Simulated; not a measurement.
## Equation of state of manganese, bcc

All numbers below come from an electronic-structure code, DFT, LDA (PW92), plane waves (420 eV) with PAW, scalar-relativistic. (PAW data from PBE, frozen cores regenerated.)

The cell is scaled uniformly from the relaxed one, with fractional coordinates and shape fixed. Energies are extrapolated to zero smearing, pressures are those at the given smearing. Magnetic state: non-magnetic.

```tsv
V (Å³/atom)	E − E₀ (meV/atom)	P (GPa)
8.900	185.4	55.44
9.305	75.5	32.79
9.709	17.1	14.57
10.114	0.0	-0.11
10.518	16.2	-11.94
10.923	59.3	-21.46
11.328	124.0	-29.09
```

Problem. Fit a third-order Birch-Murnaghan equation.

Solution. V₀ = 10.10 Å³/atom, B₀ = 330 GPa, B₀′ = 4.4.

Time and hardware: 7 timed runs behind this (inputs of 2 atoms) took 1.9 to 2.6 s of wall time each (median 2.4 s), on 2 threads (processor not recorded). The program was a development build.
